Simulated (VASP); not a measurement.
# Ca: energy along a vibration (SMASS = -2)

Ca, Cmcm (no. 63), 2 atoms in the cell. LDA, energy along a line of displacements; PAW potentials Ca_sv (LDA set).

Mode: transverse mode at X; Step along the mode (Å): 0.01.

## Input

INCAR:
```
GGA = CA
PREC = Accurate
ENCUT = 400
EDIFF = 1E-5
ALGO = Normal
LREAL = False
LASPH = True
ISMEAR = 1
SIGMA = 0.1
ISYM = 0
LWAVE = False
LCHARG = False
IBRION = 0
SMASS = -2
POTIM = 1
NSW = 9
NELMIN = 4
KPAR = 2
```

KPOINTS:
```
Automatic mesh
0
Gamma
  6 6 5
  0 0 0
```

POSCAR:
```
Ca
1.0
    2.7942000000      2.7942000000      0.0000000000
   -2.7942000000      2.7942000000      0.0000000000
    0.0000000000      0.0000000000      5.5884000000
Ca
2
Direct
   -0.0035788419      0.0035788419      0.0000000000
    0.5035788419      0.4964211581      0.5000000000

    0.0050000000   0.0000000000   0.0000000000
   -0.0050000000   0.0000000000   0.0000000000
```

Commands:
```
cat potpaw_LDA.64/Ca_sv/POTCAR > POTCAR
mpirun -np 2 vasp_std > vasp.out
```

## Result

- Harmonic frequency (THz, negative if unstable): 3.52
- Force constant (eV/Å²): 1.02
- Cubic term (eV/Å³): 0.0
- Quartic term (eV/Å⁴): 0

Energy along the mode:

| Displacement (Å) | Energy (meV) |
|---|---|
| -0.040 | 0.815 |
| -0.030 | 0.458 |
| -0.020 | 0.204 |
| -0.010 | 0.051 |
| 0.000 | 0.000 |
| 0.010 | 0.051 |
| 0.020 | 0.204 |
| 0.030 | 0.458 |
| 0.040 | 0.815 |

OSZICAR:
```
N       E                     dE             d eps       ncg     rms          rms(c)
DAV:   1     0.143602172113E+03    0.14360E+03   -0.88594E+03  2608   0.107E+03
DAV:   2     0.242779637112E+01   -0.14117E+03   -0.13991E+03  2906   0.320E+02
DAV:   3    -0.413341758203E+01   -0.65612E+01   -0.64859E+01  5134   0.533E+01
DAV:   4    -0.433101043547E+01   -0.19759E+00   -0.19734E+00  3452   0.811E+00
DAV:   5    -0.433689284636E+01   -0.58824E-02   -0.58816E-02  4202   0.116E+00    0.327E+00
DAV:   6    -0.431726106075E+01    0.19632E-01   -0.30611E-02  3338   0.189E+00    0.198E+00
DAV:   7    -0.431198628685E+01    0.52748E-02   -0.36301E-02  3086   0.237E+00    0.133E-01
DAV:   8    -0.431108054772E+01    0.90574E-03   -0.40973E-03  3170   0.621E-01    0.259E-02
DAV:   9    -0.431110686091E+01   -0.26313E-04   -0.34921E-04  4754   0.972E-02    0.145E-02
DAV:  10    -0.431110354223E+01    0.33187E-05   -0.48841E-05  3302   0.732E-02
      1 T=   803. E= -.42072587E+01 F= -.43111035E+01 E0= -.43098041E+01  EK= 0.10384E+00 SP= 0.00E+00 SK= 0.00E+00
       N       E                     dE             d eps       ncg     rms          rms(c)
[... left out ...]
      7 T=   803. E= -.42078702E+01 F= -.43117151E+01 E0= -.43104145E+01  EK= 0.10384E+00 SP= 0.00E+00 SK= 0.00E+00
      8 T=   803. E= -.42076155E+01 F= -.43114603E+01 E0= -.43101601E+01  EK= 0.10384E+00 SP= 0.00E+00 SK= 0.00E+00
[... last step whole ...]
       N       E                     dE             d eps       ncg     rms          rms(c)
DAV:   1    -0.431110223974E+01    0.35808E-03   -0.25372E-04  1708   0.182E+00    0.963E-04
DAV:   2    -0.431110378963E+01   -0.15499E-05   -0.15579E-05  2258   0.129E-02    0.479E-04
DAV:   3    -0.431110379972E+01   -0.10088E-07   -0.11690E-07  1558   0.249E-03    0.224E-04
DAV:   4    -0.431110380294E+01   -0.32271E-08   -0.35303E-08  1588   0.129E-03
      9 T=   803. E= -.42072590E+01 F= -.43111038E+01 E0= -.43098041E+01  EK= 0.10384E+00 SP= 0.00E+00 SK= 0.00E+00
```

Limits: NELMIN = 4 forces that many electronic steps, so a loose EDIFF looks better here than it is.

VASP 6.6.1 took 37 s on 2 cores (Intel Xeon 6975P-C (Granite Rapids)), a shared host.
